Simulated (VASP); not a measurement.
Set up this calculation in VASP 6.6.1, as the native input.

```yaml
Task: relaxation of cell and atoms
Functional: PBEsol
Potentials_or_basis: VASP PAW PBE potentials, release 64 (La, H)
Cutoff: 600 eV
k_mesh: 10 × 10 × 10
Occupations: gaussian, width 0.05 eV
Spin: no spin polarisation
Dipole_correction: no
Further_INCAR_settings: ALGO = Normal; EDIFF = 1e-06; IBRION = 2; EDIFFG = -0.01; NSW = 80; ISIF = 3
```

The structure of LaH2 lies in POSCAR:

```
LaH2
1.0
   -2.0790494699      2.0790494699      2.5506387399
    2.0790494699     -2.0790494699      2.5506387399
    2.0790494699      2.0790494699     -2.5506387399
La H
1 2
Direct
    0.0000000000      0.0000000000      0.0000000000
    0.7500000000      0.2500000000      0.5000000000
    0.2500000000      0.7500000000      0.5000000000
```

The cell comes from a database or a generator and needn't be the stable form of this composition.

These files were run (other wordings do the same):

INCAR

```
PREC     = Accurate       # precision mode
ENCUT    = 600            # plane-wave cutoff, eV
EDIFF    = 1E-6           # SCF threshold, eV
ISMEAR   = 0              # smearing method
SIGMA    = 0.05           # smearing width, eV
LREAL    = F              # projectors in reciprocal space
LASPH    = T              # aspherical terms in the spheres
NELM     = 100            # most SCF steps
ALGO     = Normal         # electronic algorithm
ISIF     = 3              # what is computed and relaxed
LWAVE    = F              # write WAVECAR
LCHARG   = F              # write CHGCAR
GGA      = PS             # functional
IBRION   = 2              # ionic algorithm
NSW      = 80             # ionic steps
EDIFFG   = -0.01          # ionic threshold
```

KPOINTS

```
Automatic mesh
0
Gamma
  10 10 10
```

Potentials or basis: VASP PAW PBE potentials, release 64 (La, H).

Run with:

```console
$ cat potpaw_PBE.64/La/POTCAR potpaw_PBE.64/H/POTCAR > POTCAR
$ mpirun -np 1 vasp_std > vasp.out
```

Results of the run:

| Quantity | Value |
| --- | --- |
| Relaxed volume | 14.58 Å³/atom |
| Relaxed cell | a = 3.954 Å, b = 3.954 Å, c = 3.954 Å, α = 119.96°, β = 119.96°, γ = 90.07° |
| Space group after relaxing (to 0.05 Å) | Fm-3m (No. 225) |
| Energy gained by relaxing | 22.2 meV/atom |
| Ionic steps | 11 |
| Pressure after relaxing | 0.0 GPa |
| Band gap on the k mesh | none (metal or under the smearing width) |

Caveat: the PAW data sets were made with another functional, which shifts forces and pressure a little.

Run time: 3.6 min on 1 thread of Intel(R) Xeon(R) Platinum 8488C (Sapphire Rapids) (shared host), peak memory 0.25 GiB.
